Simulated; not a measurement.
# Gradients around a point defect in Li2Se with Te replacing Se

Defect: Te replacing Se, neutral cell, 24 atoms; a supercell of Li2Se (antifluorite type, Fm-3m) built from a Materials Project structure (computed, not necessarily an observed phase), with the ions relaxed around the defect (PBE).

```cif
data_Li16TeSe7
_symmetry_space_group_name_H-M 'Fm-3m'
_symmetry_Int_Tables_number 225
_cell_length_a 11.9042
_cell_length_b 11.9042
_cell_length_c 11.9042
_cell_angle_alpha 90.000
_cell_angle_beta 90.000
_cell_angle_gamma 90.000
loop_
_atom_site_label
_atom_site_type_symbol
_atom_site_symmetry_multiplicity
_atom_site_Wyckoff_symbol
_atom_site_fract_x
_atom_site_fract_y
_atom_site_fract_z
Li1 Li 32 f 0.3757 0.3757 0.3757
Li4 Li 32 f 0.8704 0.6296 0.6296
Te Te 4 a 0.0000 0.0000 0.0000
Se18 Se 24 d 0.2500 0.2500 0.0000
Se24 Se 4 b 0.5000 0.5000 0.5000
```

One atom of each set is listed; the run and its k-mesh use a cell of 24 atoms with edges of 8.42, 8.42, 8.42 Å.

Level of theory: DFT, r2SCAN, plane waves and PAW, scalar-relativistic, 500 eV cutoff, Γ-centred 3×3×3 k-points, Fermi–Dirac smearing 0.01 eV.

C_Q = eQV_zz/h, which is 24.18 MHz for Q = 1 b and V_zz = 10²¹ V/m²; η = (V_xx − V_yy)/V_zz.

Moments used: Q(7Li) = -40.10 mb. A dash for C_Q marks nuclei without such a moment.

Task: What gradients do the nuclei at and around the defect feel?

Result: The run is not spin-polarised.

| site | atoms alike | distance (Å) | V_zz (10²¹ V/m²) | η | C_Q (MHz) |
| --- | --- | --- | --- | --- | --- |
| Te | 1 | 0.00 | 0.00 | – | – |
| Li4 | 8 | 2.67 | 0.026 | 0.00 | -0.026 |
| Se18 | 6 | 4.21 | -2.63 | 0.32 | – |
| Li1 | 8 | 4.94 | <0.005 | – | ≈0 |
| Se24 | 1 | 5.95 | 0.00 | – | – |

In the pure host every site is cubic and has no gradient, so all of these come from the defect and its images; values under about 0.05 can also be noise of the relaxation.

The impurity has 8 Li at 2.67 Å.

The defect repeats with the cell of 24 atoms, so it feels its images. Se18, Li1 and Se24 lie about as near to a second image as to the first, so V_zz and η there (zeros too) aren't those beside a lone defect. The relaxation keeps the site symmetry m-3m of the start, so the impurity can't leave its site; a start off the site could end lower. Without spin–orbit coupling the gradients at and beside Te can be off by some per cent, at some sites by more.

Time and hardware: the run behind this (24 atoms in its input) needed 84 s on one thread of Arm Neoverse N1, with a peak memory of 1.9 GiB. Command: `dft run input.yaml --threads 1 --pin off --max-ram 3072MiB --backend cpu --events-out ev --progress --plain --runs-dir out`. The machine was shared, so the time is rough. The program was a development build.
